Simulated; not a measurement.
Geometry optimisation: input, command and trajectory.

```yaml
crystal:
  lattice:
    - [0.0, 2.4127935005, 2.4127935005]
    - [2.4127935005, 0.0, 2.4127935005]
    - [2.4127935005, 2.4127935005, 0.0]
  atoms:
    - { symbol: Mn, position: [0.0, 0.0, 0.0], spin: 3.17 }
    - { symbol: Rh, position: [0.5, 0.5, 0.5], spin: 0.26 }
basis:
  ecutwfc: 420
kpoints:
  mp_grid: { grid: [6, 6, 6] }
hamiltonian:
  xc: pbe
scf:
  occupations: { method: gaussian, width: 0.1 }
  lower_state_search: "off"
output:
  forces: true
  stress: true
  eigenvalues: true
  populations: true
magnetization:
  spin_polarized: true
relax:
  adjacent_minimum: "off"
  f_tol: 0.04
  max_steps: 70
  cell: { stress_tol: 0.4 }
```

```bash
dft run input.yaml --threads 1 --pin off --max-ram 2560MiB --backend cpu --events-out ev --progress --plain --runs-dir out
```

Level of theory: DFT PBE, scalar-relativistic, plane waves, PAW.

Of 5 frames 5 are shown, positions in Å and forces in eV/Å; the SCF threshold varies from step to step. Steps run on the plane waves of an earlier cell, with a Pulay correction in the pressure. The basis is chosen afresh for the last frame, the zero of the energies, and at times for earlier ones too; energy and pressure step there, also at an unchanged geometry.

```xyz
2
Lattice="0.0000 2.4128 2.4128 2.4128 0.0000 2.4128 2.4128 2.4128 0.0000" Properties=species:S:1:pos:R:3:forces:R:3 pbc="T T T" step=1 free_energy_over_end_meV_per_atom=77.44 pressure_GPa=17.09
Mn    0.0000    0.0000    0.0000    0.0000    0.0000    0.0000
Rh    2.4128    2.4128    2.4128    0.0000    0.0000    0.0000
2
Lattice="0.0000 2.4786 2.4786 2.4786 0.0000 2.4786 2.4786 2.4786 0.0000" Properties=species:S:1:pos:R:3:forces:R:3 pbc="T T T" step=2 free_energy_over_end_meV_per_atom=4.71 pressure_GPa=3.33
Mn    0.0000    0.0000    0.0000    0.0000    0.0000    0.0000
Rh    2.4786    2.4786    2.4786    0.0000    0.0000    0.0000
2
Lattice="0.0000 2.4956 2.4956 2.4956 0.0000 2.4956 2.4956 2.4956 0.0000" Properties=species:S:1:pos:R:3:forces:R:3 pbc="T T T" step=3 free_energy_over_end_meV_per_atom=0.98 pressure_GPa=0.72
Mn    0.0000    0.0000    0.0000    0.0000    0.0000    0.0000
Rh    2.4956    2.4956    2.4956    0.0000    0.0000    0.0000
2
Lattice="0.0000 2.5007 2.5007 2.5007 0.0000 2.5007 2.5007 2.5007 0.0000" Properties=species:S:1:pos:R:3:forces:R:3 pbc="T T T" step=4 free_energy_over_end_meV_per_atom=0.79 pressure_GPa=0.09
Mn    0.0000    0.0000    0.0000    0.0000    0.0000    0.0000
Rh    2.5007    2.5007    2.5007    0.0000    0.0000    0.0000
2
Lattice="0.0000 2.5007 2.5007 2.5007 0.0000 2.5007 2.5007 2.5007 0.0000" Properties=species:S:1:pos:R:3:forces:R:3 pbc="T T T" step=5 free_energy_over_end_meV_per_atom=0.00 pressure_GPa=0.11
Mn    0.0000    0.0000    0.0000    0.0000    0.0000    0.0000
Rh    2.5007    2.5007    2.5007    0.0000    0.0000    0.0000
```

The start puts this composition into another compound's structure type, which needn't suit it. At the end the space group is Fm-3m (tolerance 0.05 Å).

The run took 9 s on 1 thread of Arm Neoverse V1 (shared host), peak memory 0.3 GiB.

The k mesh is coarse. Only parallel moments were tried here.